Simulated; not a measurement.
Input file of a DFT run on YAs with the program:

```yaml
crystal:
  lattice:
    - [0.0, 2.8932930657, 2.8932930657]
    - [2.8932930657, 0.0, 2.8932930657]
    - [2.8932930657, 2.8932930657, 0.0]
  atoms:
    - { symbol: "Y", position: [0.5, 0.5, 0.5] }
    - { symbol: As, position: [0.0, 0.0, 0.0] }
basis:
  ecutwfc: 420
  ecutrho_ratio: 4
kpoints:
  mp_grid: { grid: [10, 10, 10] }
hamiltonian:
  xc: pbesol
scf:
  occupations: { method: gaussian, width: 0.05 }
output:
  forces: true
  stress: true
  eigenvalues: true
```

The start was a prototype's sites filled with these elements; the Crystallography Open Database holds the compound in this structure.

What will the run give?

Pressure -1.6 GPa, gap on the mesh zero (metallic) (PBEsol, scalar-relativistic).

Output, machine lines left out:

```
Pseudopotentials: kind: paw
Pseudopotential: Y, paw, valence charge 11, recommended cutoff 420 eV (normal), Y.paw
Pseudopotential: As, paw, valence charge 15, recommended cutoff 420 eV (normal), As.paw
Crystal: 2 atoms, lattice volume = 48.440 Å³
Basis set: ecut = 420 eV, 941 PW (Γ), exchange–correlation on 60×60×60 points (8 copies of the dense FFT grid, shifted against one another)
Bands: 17, of which v1, the nominal top of the filled ones, is band 13 counted from 1 (12 counted from 0)
Symmetry: 48 space group operations
Space group: Fm-3m (ITA 225), of the structure as read, at distance tolerance 3.6e-5 Å
k-points: 47 of 1000
Initial density: superposition of atomic densities (neutral atoms: chi_scale 0, normalization atom), corrected by the library's trained network
Initial wavefunctions: pseudopotential atomic-orbital guess
Functional: x = pbesol(κ = 0.804, μ = 0.12346), c = pbesol(β = 0.046)
```

```
SCF iter   1: F=—  HF=-8611.277614 eV  |F-HF|=—  |Δ(HF+E_count)|=         —  Δρ=2.02e-3  dr2=1.87e-3  ethr=1.77e-3  ⟨swp⟩=5.9  Hψ=3758  notcnv=0
SCF iter   2: F=—  HF=-8611.276379 eV  |F-HF|=—  |Δ(HF+E_count)|=   1.24e-3  Δρ=1.14e-3  dr2=5.78e-4  ethr=7.20e-6  ⟨swp⟩=2.0  Hψ=1624  notcnv=0
SCF iter   3: F=—  HF=-8611.276323 eV  |F-HF|=—  |Δ(HF+E_count)|=   5.54e-5  Δρ=4.89e-4  dr2=1.33e-4  ethr=2.22e-6  ⟨swp⟩=1.0  Hψ=798  notcnv=0
SCF iter   4: F=—  HF=-8611.276307 eV  |F-HF|=—  |Δ(HF+E_count)|=   1.63e-5  Δρ=8.87e-5  dr2=2.87e-6  ethr=5.12e-7  ⟨swp⟩=2.0  Hψ=994  notcnv=0
SCF iter   5: F=—  HF=-8611.276307 eV  |F-HF|=—  |Δ(HF+E_count)|=   9.46e-8  Δρ=2.20e-5  dr2=2.50e-7  ethr=1.11e-8  ⟨swp⟩=2.6  Hψ=1406  notcnv=0
SCF iter   6: F=-8611.276307 eV  HF=-8611.276307 eV  |F-HF|=2.34e-9  |Δ(HF+E_count)|=   1.69e-9  Δρ=5.75e-6  dr2=1.68e-8  ethr=3.85e-10  ⟨swp⟩=4.1  Hψ=2498  notcnv=0
```

```
SCF 1 converged in 6 iterations: F = -8611.276307 eV  dr2 = 1.68e-8
SCF converged after 6 iterations
Free energy (F): -8611.276307 eV
E sigma→0 (E₀):  -8611.276061 eV
Entropy (-TS):   -0.000492 eV (-0.246 meV/atom)
Fermi energy:    10.587692 eV
--- Forces (eV/Å), atoms counted from 1 ---
  atom   1  Y      0.00000000     0.00000000     0.00000000
  atom   2  As     0.00000000     0.00000000     0.00000000
--- Stress (GPa, compression-positive) ---
       -1.560467       0.000000       0.000000
        0.000000      -1.560467       0.000000
        0.000000       0.000000      -1.560467
  P = ⅓ Tr σ = -1.5605 GPa (-15.605 kbar)
```

Absolute energies hang on the potentials; compare differences alone.

Timing: of two timed runs behind this (PBEsol single point; inputs of 2 atoms), the shorter took 1.6 s of wall time and the longer 2.8 s, on 4 threads (processor not recorded). The program was a development build.
